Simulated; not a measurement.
Structure relaxation of InSe3

Theory: DFT PBE, scalar-relativistic, plane waves, PAW. Cutoff 420 eV, Γ-centred k mesh, Gaussian smearing, no spin polarisation in the final step.

The start puts InSe3 on the anti-Li3N structure type (P6/mmm, No. 191), with In in place of N, Se in place of Li, at a guessed volume.

```xyz
4
Lattice="4.8977 0.0000 0.0000 -2.4489 4.2416 0.0000 0.0000 0.0000 5.1690" Properties=species:S:1:pos:R:3 pbc="T T T"
In    0.0000    0.0000    0.0000
Se    0.0000    0.0000    2.5845
Se    0.0000    2.8277    0.0000
Se    2.4489    1.4139    0.0000
```

Cell and atoms relax at zero pressure; the relaxation can't lower the symmetry of the start. After a coarse first stage the cell is made exact in the group found at 0.06 Å.

Energies over the elements count from the elements' standard structures at the same level, with no empirical corrections.

(1) Which crystal results?

(2) What are its volume, energy, density and gap?

## Answers

(1) It keeps P6/mmm (No. 191). The result has the Li3N structure. Conventional cell: a = 5.099 Å, c = 5.286 Å. In is coordinated by 2 Se at 2.64 Å and 6 Se at 2.94 Å; Se on Wyckoff site b (1 atom of the primitive cell) is coordinated by 2 In at 2.64 Å; Se on Wyckoff site c (2 atoms of the primitive cell) is coordinated by 3 In at 2.94 Å and 3 Se at 2.94 Å.

```cif
data_structure
_symmetry_space_group_name_H-M 'P6/mmm'
_symmetry_Int_Tables_number 191
_cell_length_a 5.0995
_cell_length_b 5.0995
_cell_length_c 5.2860
_cell_angle_alpha 90.000
_cell_angle_beta 90.000
_cell_angle_gamma 120.000
_cell_volume 119.04
loop_
_atom_site_label
_atom_site_type_symbol
_atom_site_symmetry_multiplicity
_atom_site_Wyckoff_symbol
_atom_site_fract_x
_atom_site_fract_y
_atom_site_fract_z
_atom_site_occupancy
In1 In 1 a 0.00000 0.00000 0.00000 1
Se1 Se 1 b 0.00000 0.00000 0.50000 1
Se2 Se 2 c 0.33333 0.66667 0.00000 1
```

(2) The volume per atom is 29.76 Å³, the density is 4.91 g/cm³ and the energy over the elements is 0.37 eV/atom. The gap on the 12×12×10 mesh is 0 eV (a metal).

The final run used a 12×12×10 mesh on its 4-atom cell and 0.10 eV smearing. The k mesh leaves about 4 meV/atom of noise in metals. Symmetry constrained the relaxation, so the result can be a saddle point.

Run times: 5 timed runs behind this took 5.9 s to 1.9 min of wall time each (median 27 s), on one thread of Intel Xeon Platinum 8488C (Sapphire Rapids), where recorded. Among them: PBE single point, 5.9 s; PBE cell relaxation (2 runs), 27 s to 1.9 min each. Launch command of the longest: `dft run input.yaml --threads 1 --pin off --max-ram 2560MiB --backend cpu --events-out ev --progress --plain --runs-dir out`. This isn't a like-for-like benchmark. Some hosts were shared, so the times are rough. The program was a development build.
